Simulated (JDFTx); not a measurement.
The system is CuO.

```
Cu O
1.0
     2.55255    0.00000    0.00000
     0.00000    2.55255    0.00000
     0.00000    0.00000    2.55255
Cu O
1 1
Cartesian
  0.0000 0.0000 0.0000
  1.2763 1.2763 1.2763
```

Measurements of this composition are mostly on another form, of space group No. 15.

```yaml
Program: JDFTx 1.7.0 (patched build)
Task: relaxation of cell and atoms
Functional: BLYP
Potentials_or_basis: SG15-PBE-1.2 with smoothed tails
Cutoff: 1361 eV
Density_cutoff: 10885 eV
k_mesh: 5 × 5 × 5
Occupations: fermi-dirac, width 0.05 eV
Spin: no spin polarisation
```

At the start: pressure 30.1 GPa; volume 8.32 Å³/atom.

Question: How do energy, volume and symmetry change on relaxing?

Answer: Over 7 steps the energy falls by 104.6 meV/atom and the volume is 9.59 Å³/atom (+15.3 %); space group Pm-3m (No. 221, to 0.05 Å).

Step by step:
```tsv
step	energy change (eV)	largest force (eV/Å)	pressure (GPa)	volume (Å³)
1	0.0000	0.0000	30.13	16.63
2	-0.0434	0.0000	26.04	16.88
3	-0.2018	0.0000	4.54	18.65
4	-0.2088	0.0000	0.96	19.06
5	-0.2091	0.0000	0.14	19.17
6	-0.2091	0.0000	0.02	19.18
7	-0.2091	0.0000	0.01	19.18
```

Final structure:
```
Cu O
1.0
     2.67690    0.00000    0.00000
     0.00000    2.67690    0.00000
     0.00000    0.00000    2.67690
Cu O
1 1
Direct
  0.00000 0.00000 0.00000
  0.50000 0.50000 0.50000
```

Caveat: the k mesh is coarse (spacing up to 0.49 Å⁻¹), so the values aren't converged; the volume moved by over 15 % at a fixed basis, so the end points are rough; the plane waves are those of the starting cell, so after so large a change of volume the result is rough; forces may be off by hundredths of an eV/Å; the potentials were made for another functional, which shifts forces and pressure; an odd number of electrons without spin polarisation forces a metal; a magnetic or distorted state may lie lower; the run has no spin polarisation.

Time and hardware: the BLYP cell relaxation behind this (2 atoms in its input) needed 31 s on one thread of Intel Xeon 6975P-C (Granite Rapids). The command was `jdftx -c 1 -i CuO.in -o CuO.out`. The host was shared with other jobs, which can slow a run.
